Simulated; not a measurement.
**Ga started on a Be site and a C vacancy, 4.70 Å apart at the start in antifluorite Be2C, 95 atoms, charge 0**

Method: DFT, r2SCAN, PAW, plane waves.

Input:

```yaml
crystal:
  lattice:
    - [8.621276, 0.000000, 0.000000]
    - [0.000000, 8.621276, 0.000000]
    - [0.000000, 0.000000, 8.621276]
  atoms:
    - { symbol: Be, position: [0.375154, 0.125212, 0.125641] }
    - { symbol: Be, position: [0.377900, 0.127102, 0.626480] }
    - { symbol: Be, position: [0.373758, 0.625261, 0.124576] }
    - { symbol: Be, position: [0.874452, 0.124206, 0.125569] }
    - { symbol: Be, position: [0.890048, 0.116309, 0.631657], spin: 0.053 }
    - { symbol: Be, position: [0.874485, 0.624061, 0.125230] }
    - { symbol: Be, position: [0.872750, 0.622700, 0.625175] }
    - { symbol: Be, position: [0.125327, 0.374729, 0.126031] }
    - { symbol: Be, position: [0.124673, 0.376547, 0.626879] }
    - { symbol: Be, position: [0.124308, 0.874279, 0.124318] }
    - { symbol: Be, position: [0.112791, 0.893949, 0.629442], spin: 0.053 }
    - { symbol: Be, position: [0.625582, 0.373556, 0.125400] }
    - { symbol: Be, position: [0.628439, 0.370896, 0.626380] }
    - { symbol: Be, position: [0.624472, 0.874344, 0.125974] }
    - { symbol: Be, position: [0.624306, 0.874912, 0.625840] }
    - { symbol: Be, position: [0.130370, 0.129678, 0.378405], spin: 0.053 }
    - { symbol: Be, position: [0.125981, 0.125909, 0.877237] }
    - { symbol: Be, position: [0.121503, 0.628883, 0.372451] }
    - { symbol: Be, position: [0.122426, 0.624683, 0.876494] }
    - { symbol: Be, position: [0.628900, 0.122616, 0.375219] }
    - { symbol: Be, position: [0.625332, 0.124723, 0.875770] }
    - { symbol: Be, position: [0.626570, 0.623691, 0.374324] }
    - { symbol: Be, position: [0.626324, 0.624798, 0.876885] }
    - { symbol: Be, position: [0.125586, 0.125108, 0.127410] }
    - { symbol: Be, position: [0.132298, 0.133520, 0.632421], spin: 0.053 }
    - { symbol: Be, position: [0.122164, 0.624995, 0.125396] }
    - { symbol: Be, position: [0.110905, 0.632257, 0.623442], spin: 0.053 }
    - { symbol: Be, position: [0.625101, 0.122836, 0.126306] }
    - { symbol: Be, position: [0.631321, 0.123066, 0.625821] }
    - { symbol: Be, position: [0.625359, 0.624265, 0.125653] }
    - { symbol: Be, position: [0.634917, 0.623622, 0.624945], spin: 0.053 }
    - { symbol: Be, position: [0.375936, 0.373119, 0.375075] }
    - { symbol: Be, position: [0.375225, 0.373484, 0.877547] }
    - { symbol: Be, position: [0.369158, 0.878037, 0.373506] }
    - { symbol: Be, position: [0.375288, 0.878903, 0.876512] }
    - { symbol: Be, position: [0.877088, 0.369289, 0.375882] }
    - { symbol: Be, position: [0.876722, 0.374645, 0.875372] }
    - { symbol: Be, position: [0.867420, 0.866950, 0.369833], spin: 0.053 }
    - { symbol: Be, position: [0.874994, 0.874817, 0.874410] }
    - { symbol: Be, position: [0.375614, 0.374467, 0.126216] }
    - { symbol: Be, position: [0.375947, 0.365206, 0.625872], spin: 0.053 }
    - { symbol: Be, position: [0.374928, 0.876288, 0.125359] }
    - { symbol: Be, position: [0.369898, 0.889223, 0.625316], spin: 0.053 }
    - { symbol: Be, position: [0.875600, 0.374907, 0.125909] }
    - { symbol: Be, position: [0.876841, 0.370197, 0.626450] }
    - { symbol: Be, position: [0.874017, 0.873681, 0.124667] }
    - { symbol: Be, position: [0.868871, 0.870215, 0.623803], spin: 0.053 }
    - { symbol: Be, position: [0.377090, 0.126300, 0.375397] }
    - { symbol: Be, position: [0.375825, 0.125555, 0.876816] }
    - { symbol: Be, position: [0.374436, 0.625298, 0.361798], spin: 0.053 }
    - { symbol: Be, position: [0.374871, 0.625807, 0.885718], spin: 0.053 }
    - { symbol: Be, position: [0.882878, 0.110227, 0.370635], spin: 0.053 }
    - { symbol: Be, position: [0.875674, 0.125636, 0.876254] }
    - { symbol: Be, position: [0.873607, 0.621955, 0.374053] }
    - { symbol: Be, position: [0.874408, 0.624838, 0.876463] }
    - { symbol: Be, position: [0.126852, 0.376744, 0.376470] }
    - { symbol: Be, position: [0.123241, 0.373501, 0.878268] }
    - { symbol: Be, position: [0.108588, 0.884669, 0.367374], spin: 0.053 }
    - { symbol: Be, position: [0.125815, 0.875612, 0.875207] }
    - { symbol: Be, position: [0.629211, 0.370995, 0.372463] }
    - { symbol: Be, position: [0.626026, 0.374750, 0.875583] }
    - { symbol: Be, position: [0.622173, 0.873181, 0.375426] }
    - { symbol: Be, position: [0.627370, 0.877089, 0.878323] }
    - { symbol: Ga, position: [0.371795, 0.628362, 0.623140], spin: 0.053 }
    - { symbol: C, position: [0.000254, 0.999687, 0.000462] }
    - { symbol: C, position: [0.999540, 0.499744, 0.001034] }
    - { symbol: C, position: [0.999651, 0.500172, 0.500644] }
    - { symbol: C, position: [0.500132, 0.000364, 0.001220] }
    - { symbol: C, position: [0.499645, 0.000107, 0.500865] }
    - { symbol: C, position: [0.499999, 0.499978, 0.000993] }
    - { symbol: C, position: [0.505539, 0.494059, 0.495659], spin: 0.053 }
    - { symbol: C, position: [0.251107, 0.250689, 0.001962] }
    - { symbol: C, position: [0.253942, 0.253610, 0.500887] }
    - { symbol: C, position: [0.249606, 0.750268, 0.000510] }
    - { symbol: C, position: [0.236445, 0.762962, 0.495703], spin: 0.053 }
    - { symbol: C, position: [0.750172, 0.249737, 0.000602] }
    - { symbol: C, position: [0.756609, 0.243243, 0.500753] }
    - { symbol: C, position: [0.749228, 0.748768, 0.000541] }
    - { symbol: C, position: [0.746173, 0.745791, 0.500234] }
    - { symbol: C, position: [0.249871, 0.001381, 0.249415] }
    - { symbol: C, position: [0.252746, 0.002463, 0.754140] }
    - { symbol: C, position: [0.250011, 0.500861, 0.250288] }
    - { symbol: C, position: [0.245303, 0.495809, 0.756423], spin: 0.053 }
    - { symbol: C, position: [0.747027, 0.997994, 0.248045] }
    - { symbol: C, position: [0.750388, 0.999082, 0.751391] }
    - { symbol: C, position: [0.750135, 0.497967, 0.250162] }
    - { symbol: C, position: [0.750329, 0.498797, 0.750427] }
    - { symbol: C, position: [0.001549, 0.249708, 0.250805] }
    - { symbol: C, position: [0.001048, 0.252567, 0.754099] }
    - { symbol: C, position: [0.998047, 0.746900, 0.246644] }
    - { symbol: C, position: [0.997653, 0.750253, 0.751156] }
    - { symbol: C, position: [0.501061, 0.249347, 0.250622] }
    - { symbol: C, position: [0.501824, 0.249860, 0.750868] }
    - { symbol: C, position: [0.498144, 0.749349, 0.249969] }
    - { symbol: C, position: [0.504637, 0.755402, 0.756325], spin: 0.053 }
  symmetry: { detect: false }
kpoints:
  mp_grid: { grid: [1, 1, 1], shift: [0.25, 0.25, 0.25] }
hamiltonian:
  xc: r2scan
magnetization:
  spin_polarized: true
scf:
  occupations: { method: fermi_dirac, width: 0.01 }
output:
  forces: true
  eigenvalues: true
  populations: true
  eigenstates: { kpoints: [[0.25, 0.25, 0.25]], e_range: [-6.0, 6.0], localisation: true }
```

Started with:

```sh
dft run in.yaml --threads 8 --pin off --max-ram 13300MiB --runs-dir r --events-out ev --progress --plain
```

Output (machine lines and repeated set-up lines are left out; […] marks rows cut from tables):

```
Pseudopotentials: kind: paw
Functional definition: r2SCAN
  parameter k0 = 0.174
  parameter k1 = 0.065
  parameter a1 = 4.9479
  exchange = r2scan_x(k0 = k0, k1 = k1, a1 = a1)
  correlation = r2scan_c
Crystal: 95 atoms, lattice volume = 640.788 Å³
Basis set: ecut = 500 eV, 16279 PW (Γ), exchange–correlation on 256×256×256 points (64 copies of the dense FFT grid, shifted against one another)
Bands: 228, of which v1, the nominal top of the filled ones, is band 132 counted from 1 (131 counted from 0)
Symmetry: 1 space group operations
k-points: 1
Non-local potential: Be, projectors of the file, l = 0: 2, l = 1: 2, l = 2: 1
Non-local potential: Ga, projectors of the file, l = 0: 2, l = 1: 2, l = 2: 3, l = 3: 1
Non-local potential: C, projectors of the file, l = 0: 2, l = 1: 2, l = 2: 1
PAW form: soft (Blöchl's): semilocal exchange-correlation on the pseudo side does not see the compensation charge
PAW frozen core: Be, regenerated for the run's functional (the file was generated under x = pbe(κ = 0.804, μ = 0.2195149727645171), c = pbe(β = 0.06672455060314922))
PAW frozen core: Ga, regenerated for the run's functional (the file was generated under x = pbe(κ = 0.804, μ = 0.2195149727645171), c = pbe(β = 0.06672455060314922))
PAW frozen core: C, regenerated for the run's functional (the file was generated under x = pbe(κ = 0.804, μ = 0.2195149727645171), c = pbe(β = 0.06672455060314922))
PAW one-centre angular grid: Be, 302 points (default); XC on 255 of its mesh's 2635 points in the sphere
PAW one-centre angular grid: Ga, 590 points (default); XC on 160 Gauss nodes
PAW one-centre angular grid: C, 302 points (default); XC on 239 of its mesh's 2573 points in the sphere
Initial density: superposition of atomic densities (chi_scale 0.1, normalization cell, long waves kept (reshape's long-wave potential 0.24 eV rms))
Starting moments: Σ|m| = 1.007 μB on 19 of 95 sites
Initial wavefunctions: pseudopotential atomic-orbital guess
Functional: x = r2scan, c = r2scan; τ floored in thin density (d = 2e-4 eV/Å³)
SCF iter   1: F=—  HF=-17506.072149 eV  |F-HF|=—  |Δ(HF+E_count)|=         —  Δρ=5.14e-2 (↑5.09e-2 ↓5.14e-2)  dr2=8.61e1  dr2_τ=3.74e0  dr2_m=3.21e-2  M=0.944 μB ∫|m|=0.982 μB  β_m=0.30  ethr=3.10e-3  ⟨swp⟩=6.0  Hψ=2362  notcnv=0  defer=150
preconditioner: auto → Resta (q_TF=auto, 2.352 Å⁻¹)  ε∞=3.6  [insulator: Δε(μ)=0.071 eV  Ē_g=14.750 eV  σ=0.010 eV  W_gap=0.94  n_scr=146 (ndim 8)  ℏωp=23.8 eV  f_vac=0.000  D(μ)=5.45/eV (n_scr^D=18)  ε∞_Penn≈3.6]
spin=Collinear: Resta preconditioning applied to the charge; magnetization (m = ρ↑ − ρ↓) channel mixes plain (no charge-response kernel on spin).
SCF iter   2: F=—  HF=-17491.957996 eV  |F-HF|=—  |Δ(HF+E_count)|=    1.41e1  Δρ=2.96e-2 (↑2.93e-2 ↓2.96e-2)  dr2=2.85e1  dr2_τ=2.17e-1  dr2_m=2.60e-2  M=1.000 μB ∫|m|=1.061 μB  β_m=0.30  ethr=3.10e-3  ⟨swp⟩=2.0  Hψ=798  notcnv=0  defer=184  κ⁻¹=1.0e0(r=1)
SCF iter   3: F=—  HF=-17487.729769 eV  |F-HF|=—  |Δ(HF+E_count)|=    4.23e0  Δρ=1.10e-2 (↑1.09e-2 ↓1.10e-2)  dr2=2.34e0  dr2_τ=1.49e-1  dr2_m=1.70e-2  M=1.000 μB ∫|m|=1.084 μB  β_m=0.30  ethr=3.10e-3  ⟨swp⟩=2.0  Hψ=544  notcnv=0  defer=184  κ⁻¹=4.0e-3(r=2)
SCF iter   4: F=—  HF=-17490.048840 eV  |F-HF|=—  |Δ(HF+E_count)|=    2.32e0  Δρ=4.04e-3 (↑4.04e-3 ↓3.91e-3)  dr2=3.05e-1  dr2_τ=2.01e-3  dr2_m=1.13e-2  M=1.000 μB ∫|m|=1.099 μB  β_m=0.30  ethr=8.90e-4  ⟨swp⟩=2.0  Hψ=726  notcnv=0  defer=184  κ⁻¹=3.2e-4(r=3)
SCF iter   5: F=—  HF=-17490.107146 eV  |F-HF|=—  |Δ(HF+E_count)|=   5.83e-2  Δρ=2.14e-3 (↑2.14e-3 ↓2.02e-3)  dr2=5.22e-2  dr2_τ=2.65e-3  dr2_m=7.06e-3  M=1.000 μB ∫|m|=1.115 μB  β_m=0.30  ethr=1.16e-4  ⟨swp⟩=2.0  Hψ=544  notcnv=0  defer=184  κ⁻¹=7.9e-5(r=4)
SCF iter   6: F=—  HF=-17490.118408 eV  |F-HF|=—  |Δ(HF+E_count)|=   1.13e-2  Δρ=1.29e-3 (↑1.29e-3 ↓1.14e-3)  dr2=1.14e-2  dr2_τ=1.63e-4  dr2_m=4.54e-3  M=1.000 μB ∫|m|=1.134 μB  β_m=0.30  ethr=1.98e-5  ⟨swp⟩=2.0  Hψ=544  notcnv=0  defer=184  κ⁻¹=2.4e-5(r=5)
SCF iter   7: F=—  HF=-17490.129110 eV  |F-HF|=—  |Δ(HF+E_count)|=   1.07e-2  Δρ=9.42e-4 (↑9.42e-4 ↓8.74e-4)  dr2=3.72e-3  dr2_τ=8.55e-5  dr2_m=2.90e-3  M=1.000 μB ∫|m|=1.149 μB  β_m=1.20  ethr=4.34e-6  ⟨swp⟩=2.5  Hψ=545  notcnv=0  defer=184
Mixer restart at iter 7: flushing history
spin-set hold released at iteration 7 (site moments contracting): the magnetisation degrees of freedom join the quasi-Newton model from the next iteration; the mixer history was flushed
[…]
SCF iter  13: F=—  HF=-17490.154818 eV  |F-HF|=—  |Δ(HF+E_count)|=   3.16e-6  Δρ=8.23e-6 (↑7.27e-6 ↓8.23e-6)  dr2=7.80e-7  dr2_τ=5.55e-9  dr2_m=3.07e-8  M=1.000 μB ∫|m|=1.238 μB  β_m=1.20  ethr=1.50e-9  ⟨swp⟩=2.0  Hψ=525  notcnv=0  defer=184  κ⁻¹=1.3e-4(r=6)
SCF iter  14: F=—  HF=-17490.154819 eV  |F-HF|=—  |Δ(HF+E_count)|=   8.71e-7  Δρ=4.02e-6 (↑4.02e-6 ↓3.62e-6)  dr2=1.96e-7  dr2_τ=1.74e-9  dr2_m=1.07e-8  M=1.000 μB ∫|m|=1.239 μB  β_m=1.20  ethr=2.97e-10  ⟨swp⟩=3.0  Hψ=542  notcnv=0  defer=184  κ⁻¹=4.0e-5(r=7)
SCF iter  15: F=—  HF=-17490.154819 eV  |F-HF|=—  |Δ(HF+E_count)|=   3.62e-7  Δρ=1.40e-6 (↑1.40e-6 ↓1.39e-6)  dr2=3.06e-8  dr2_τ=2.97e-10  dr2_m=4.07e-9  M=1.000 μB ∫|m|=1.239 μB  β_m=1.20  ethr=3.80e-11  ⟨swp⟩=16.0  Hψ=3170  notcnv=0  κ⁻¹=6.3e-6(r=8)
SCF iter  16: F=—  HF=-17490.154819 eV  |F-HF|=—  |Δ(HF+E_count)|=   9.83e-8  Δρ=8.30e-7 (↑8.28e-7 ↓8.30e-7)  dr2=9.22e-9  dr2_τ=5.81e-11  dr2_m=1.60e-9  M=1.000 μB ∫|m|=1.239 μB  β_m=1.20  ethr=1.16e-11  ⟨swp⟩=5.0  Hψ=1439  notcnv=0  κ⁻¹=5.4e-6(r=8)
SCF iter  17: F=—  HF=-17490.154819 eV  |F-HF|=—  |Δ(HF+E_count)|=   4.91e-8  Δρ=5.32e-7 (↑5.32e-7 ↓5.02e-7)  dr2=2.56e-9  dr2_τ=1.75e-11  dr2_m=7.10e-10  M=1.000 μB ∫|m|=1.239 μB  β_m=1.20  ethr=3.51e-12  ⟨swp⟩=4.5  Hψ=1185  notcnv=0  κ⁻¹=2.6e-6(r=8)
SCF iter  18: F=—  HF=-17490.154819 eV  |F-HF|=—  |Δ(HF+E_count)|=   2.04e-8  Δρ=3.23e-7 (↑3.23e-7 ↓2.92e-7)  dr2=9.36e-10  dr2_τ=4.86e-12  dr2_m=2.92e-10  M=1.000 μB ∫|m|=1.239 μB  β_m=1.20  ethr=1.00e-12  ⟨swp⟩=3.0  Hψ=918  notcnv=0  κ⁻¹=4.9e-6(r=8)
SCF iter  19: F=-17490.154819 eV  HF=-17490.154819 eV  |F-HF|=6.62e-10  |Δ(HF+E_count)|=   1.05e-8  Δρ=1.76e-7 (↑1.76e-7 ↓1.56e-7)  dr2=3.28e-10  dr2_τ=1.87e-12  dr2_m=9.48e-11  M=1.000 μB ∫|m|=1.239 μB  ethr=1.00e-12  ⟨swp⟩=3.5  Hψ=1132  notcnv=0
SCF 1 converged in 19 iterations: F = -17490.154819 eV  dr2 = 3.28e-10
  greatest PAW one-centre occupation: 0.994 electrons in one spin orbital (limit 2), on the Ga atom at site 63 (counted from 0), in its partial waves of l = 2
this state was not tested for a lower state beside it, because the mixer in use, unlike msr1, does not test its closes by its own steps (another_mixer; see scf.mixing.algorithm and scf.lower_state_search)
NSCF: frozen V_eff on 1 k-points
SCF converged after 19 iterations
Magnetization: 1.0000 μB (132.0000 up, 131.0000 down)
Absolute magnetization: 1.2422 μB (∫|ρ↑−ρ↓|, with the PAW one-centre terms)
Spin contamination: 0.0137 ħ² per cell (⟨S²⟩ above its minimum at these occupations)
Per-site moments (μB) at R_I (Å): [(0.0040565315780261065, 0.7656321033400822), (0.0002489611152817728, 0.7618989798069543), (0.00017366633102927336, 0.7663164218886455), (0.0006918269177642338, 0.7695070523708901), (0.01599757226443415, 0.7617348520645711), (-0.0003462828648495765, 0.7552240548445324), (-2.8477689362807454e-5, 0.7629594383670835), (0.004033462160213119, 0.76703361436377), (0.0001
Free energy (F): -17490.154819 eV
Harris-Foulkes:  -17490.154819 eV  (|F-HF|=6.62e-10)
Internal energy: -17490.154819 eV  (E = F + TS)
E sigma→0 (E₀):  -17490.154819 eV
Fermi energy:    11.741647 eV
--- Per-component energies (eV) ---
  E_band       = 695.943103
  E_kinetic    = 4368.020640
  E_local      = -5415.743936  (includes V_loc(G=0)·N_el)
  E_nonlocal   = 1507.367400
  E_hartree    = 2184.544521
  E_xc         = -2795.724497
  E_vxc        = -3590.977783  (∫ρ·V_xc dr)
  E_paw        = -8966.468221  (= ΣΔE_a)
  E_vpaw       = -715.229717  (= ΣTr[D̂ρ^β])
  E_aug_tail   = 0.000076  (compensation charges beyond the density's cutoff)
  E_vtau       = 173.417114  (kinetic-family band-sum trace: ∫τ·v_τ [+ j·A + Jᵃ·Aᵃ] dr)
  E_ewald      = -8369.972043
  E_core_change = -2.178759  (= ΣΔE_core)
  E_smearing   = -0.000000  (= −TS)
  E_closure    = -0.000000  (closes the sum)
  Σ components = -17490.154819   (vs F -17490.154819, Δ=0.00e0)
--- Forces (eV/Å), atoms counted from 1 ---
  atom   1  Be    -0.01089686    -0.01275287     0.00236954
  atom   2  Be     0.01318500    -0.00310539    -0.00294064
  atom   3  Be     0.00397890     0.00816450    -0.00600279
  atom   4  Be     0.00855564     0.01078548    -0.01406385
  atom   5  Be     0.13075643    -0.09419419    -0.05685711
  atom   6  Be     0.02863914     0.00834418    -0.00460376
  atom   7  Be     0.01672451     0.00247422    -0.00059111
  atom   8  Be    -0.01274639    -0.01909928     0.00224273
  atom   9  Be    -0.00925771     0.00240851     0.00602601
  atom  10  Be     0.00473861     0.01025565    -0.00266380
  atom  11  Be    -0.10122262     0.14685971    -0.07441108
  atom  12  Be     0.01051036    -0.00266956    -0.00371385
  atom  13  Be     0.00913558    -0.00636509     0.00480373
  atom  14  Be     0.00808182     0.03094523    -0.00908179
  atom  15  Be     0.00678713     0.01668568     0.00918815
  atom  16  Be    -0.07992312    -0.07703537     0.09520424
  atom  17  Be     0.00336304     0.00247016     0.00875546
  atom  18  Be    -0.01167660     0.02581576     0.00466554
  atom  19  Be    -0.01056299    -0.00370879     0.01168355
  atom  20  Be     0.01971967     0.00462991     0.00815491
  atom  21  Be     0.00714075    -0.00992565     0.00990642
  atom  22  Be     0.00285801    -0.01291255     0.03373689
  atom  23  Be     0.00361485     0.01869006     0.02087129
  atom  24  Be     0.00179367     0.00121093     0.01683209
  atom  25  Be    -0.08554015    -0.09178602    -0.07402635
  atom  26  Be    -0.03341958     0.00536217    -0.02038577
  atom  27  Be    -0.05321331     0.04513795    -0.00532574
  atom  28  Be    -0.00246499    -0.02349230    -0.01563300
  atom  29  Be     0.05103299    -0.00989535    -0.00951572
  atom  30  Be     0.00177335    -0.00117716    -0.01886033
  atom  31  Be     0.03759715     0.00353631    -0.04395781
  atom  32  Be     0.01096232    -0.01118989     0.04708639
  atom  33  Be    -0.00912658     0.00195596     0.01921314
  atom  34  Be    -0.04838289     0.01888093     0.00137809
  atom  35  Be     0.01121278     0.02628217     0.02085827
  atom  36  Be     0.01023735    -0.04134323     0.00429400
  atom  37  Be     0.02462018    -0.00392412     0.02590475
  atom  38  Be     0.07733473     0.09583309     0.06961579
  atom  39  Be     0.00584436     0.00331682    -0.02052371
  atom  40  Be    -0.00513971    -0.01350373    -0.01772758
  atom  41  Be     0.00661087    -0.03768342    -0.03214601
  atom  42  Be    -0.01066534     0.01790973    -0.00789081
  atom  43  Be    -0.02727038     0.04176216    -0.00755046
  atom  44  Be     0.00654586    -0.00879561    -0.00658443
  atom  45  Be    -0.00035140    -0.03473336    -0.01373432
  atom  46  Be    -0.00525367    -0.01340106    -0.01197826
  atom  47  Be     0.07675676     0.07971987    -0.09698986
  atom  48  Be    -0.00948687    -0.01376293    -0.00422236
  atom  49  Be    -0.00519738    -0.02881660     0.01720262
  atom  50  Be     0.00241688    -0.00494738    -0.06167303
  atom  51  Be    -0.00726647     0.00182166     0.03258525
  atom  52  Be     0.07802595    -0.11700099     0.06227014
  atom  53  Be    -0.01011267    -0.00616103    -0.00045966
  atom  54  Be     0.00596749    -0.00559268    -0.00005059
  atom  55  Be     0.01526986     0.01786260     0.00381062
  atom  56  Be    -0.01986971    -0.01392968    -0.00066291
  atom  57  Be    -0.01986212     0.00291160     0.00234287
  atom  58  Be    -0.10153820     0.06596793     0.06340850
  atom  59  Be    -0.00918354    -0.01192644     0.00874294
  atom  60  Be    -0.00760958     0.00270601    -0.01483664
  atom  61  Be     0.00185140    -0.01530315     0.00198357
  atom  62  Be    -0.00599973     0.00456223     0.00191563
  atom  63  Be     0.00475440     0.00872734    -0.00493706
  atom  64  Ga     0.00857802     0.00776617     0.03305457
  atom  65  C      0.00013248    -0.00502391    -0.01089173
  atom  66  C      0.00205615     0.00625986    -0.00087647
  atom  67  C      0.01297823     0.01845707     0.00754348
  atom  68  C     -0.00308510    -0.00474428    -0.00077479
  atom  69  C     -0.01429838    -0.01024110     0.00234041
  atom  70  C     -0.01325402     0.01005365    -0.01148604
  atom  71  C     -0.01940975     0.01939153     0.02348698
  atom  72  C      0.02412610     0.02162671    -0.01229908
  atom  73  C      0.09706388     0.09240404    -0.00354625
  atom  74  C      0.01483325    -0.01902732    -0.00872802
  atom  75  C      0.06672338    -0.06715403     0.02878473
  atom  76  C     -0.00881636     0.00826652    -0.00657653
  atom  77  C     -0.05645402     0.04984449     0.00562127
  atom  78  C     -0.02070824    -0.02323386     0.01528828
  atom  79  C     -0.09366258    -0.09572251     0.02021990
  atom  80  C      0.08490614     0.00333190    -0.05474636
  atom  81  C      0.08757181    -0.01572397     0.06387138
  atom  82  C      0.02217129     0.02272445     0.01438268
  atom  83  C      0.05066708     0.02440309    -0.02420697
  atom  84  C     -0.07537577    -0.01406887    -0.06739078
  atom  85  C     -0.07310723    -0.00197040     0.06352405
  atom  86  C     -0.02061705     0.01922700    -0.00680586
  atom  87  C     -0.03061091     0.01207070    -0.01124330
  atom  88  C      0.01796218     0.06921667    -0.05416231
  atom  89  C     -0.00182001     0.07306115     0.07670275
  atom  90  C     -0.00154658    -0.07849725    -0.07141941
  atom  91  C      0.00684418    -0.07848240     0.05361306
  atom  92  C      0.00064191     0.01186045    -0.00102242
  atom  93  C     -0.02679222     0.03196392    -0.00551628
  atom  94  C     -0.00332052    -0.02501211     0.01064659
  atom  95  C     -0.02953831    -0.04692197    -0.01966319
  max |Σ_I F_I| component: 1.75e-4 eV/Å
--- Band table (eV) ---
  k-point 0 ↑: bands = ["-6.7034", "-6.6878", "-6.6623", "-6.4829", "-6.4730", "-6.1834", "-5.5462", "-5.3239", "-5.2355", "-4.7869", "-4.6626", "-4.5454", "-4.2009", "-4.0694", "-4.0507", "-3.9503", "-3.6349", "-3.5329", "-3.5236", "-3.5175", "-3.5046", "-3.3924", "-3.2444", "-3.2104", "-3.0129", "-2.7950", "-2.7700", "-2.7163", "-2.7028", "-2.6756", "-2.6018", "-2.4615", "-2.4495", "-2.4223", "- …
  k-point 0 ↓: bands = ["-6.7032", "-6.6865", "-6.6611", "-6.4831", "-6.4730", "-6.1756", "-5.5360", "-5.3133", "-5.2265", "-4.7717", "-4.6514", "-4.5349", "-4.1919", "-4.0562", "-4.0417", "-3.9293", "-3.6217", "-3.5255", "-3.5114", "-3.5025", "-3.4958", "-3.3837", "-3.2290", "-3.1968", "-3.0062", "-2.7807", "-2.7591", "-2.7021", "-2.6925", "-2.6662", "-2.5897", "-2.4467", "-2.4371", "-2.4073", "- …
--- Löwdin populations: 95 sites ---
  site symbol       q [e]    m [muB]
     0     Be      0.5405     0.0002
     1     Be      0.5491    -0.0003
[…]
    93      C      6.3277     0.0004
    94      C      6.0311     0.0022
  spilling = 0.073766 (of n_electrons = 263.000000)
```

Total energies depend on the potentials used, so only differences within one code and one set of settings carry meaning.

The atoms are those of an earlier PBEsol relaxation. One k point and one spin start were run, so the state needn't be the lowest, and an added charge can sit in a band of the host.

Time: 30 s of wall time on a shared host.

Hardware used: 8 threads of Intel Xeon 6975P-C. The machine was shared, and the program was a development build.
